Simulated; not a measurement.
Na₂Be: from a trial structure to a relaxed crystal

Level of theory: DFT PBE, scalar-relativistic, plane waves, PAW. Cutoff 420 eV, Γ-centred k mesh, Gaussian smearing, no spin polarisation in the final step.

Na₂Be was placed on the sites of a reported ZrH2 cell (I4/mmm, No. 139), with Be in place of Zr, Na in place of H, at a guessed volume.

```
CELL_PARAMETERS angstrom
-2.11147 2.11147 2.66873
2.11147 -2.11147 2.66873
2.11147 2.11147 -2.66873
ATOMIC_POSITIONS crystal
Na 0.75000 0.25000 0.50000
Na 0.25000 0.75000 0.50000
Be 0.00000 0.00000 0.00000
```

Steps on the 6×6×6 mesh (3 atoms). 10 of 10 steps are shown, and the free energy counts from the last. Trial steps that were taken back and renewals of the plane-wave basis can be among the rows.

```csv
step,ΔF (meV/atom),V (Å³/atom),P (GPa)
1,608.2,15.86,24.00
2,338.6,18.17,14.30
3,168.9,20.67,7.91
4,81.1,23.11,3.74
5,49.4,25.32,0.76
6,47.7,25.96,-0.06
7,17.4,25.96,1.73
8,5.0,27.38,0.83
9,0.1,28.87,0.06
10,0.0,28.87,0.07
```

A final relaxation ran on a 14×14×14 mesh. The relaxed crystal, Fm-3m (No. 225):

```
Na Be
1.0
     0.00000    3.50609    3.50609
     3.50609    0.00000    3.50609
     3.50609    3.50609    0.00000
Na Be
2 1
Direct
  0.25000 0.25000 0.25000
  0.75000 0.75000 0.75000
  0.00000 0.00000 0.00000
```

For Na₂Be, the volume per atom is 28.73 Å³ and the density is 1.06 g/cm³. The energy over the elements is 0.75 eV/atom. The gap on the 14×14×14 mesh is 0 eV (a metal).

Energies over the elements count from the elements' standard structures at the same level, with no empirical corrections.

The final run used a 14×14×14 mesh on its 3-atom cell and 0.10 eV smearing. For metals, differences of a few meV/atom aren't resolved.

Symmetry constrained the relaxation, so the result can be a saddle point.

Cost: 3 runs of about 1.3 core-minutes in all, on Arm Neoverse V1 (shared hosts).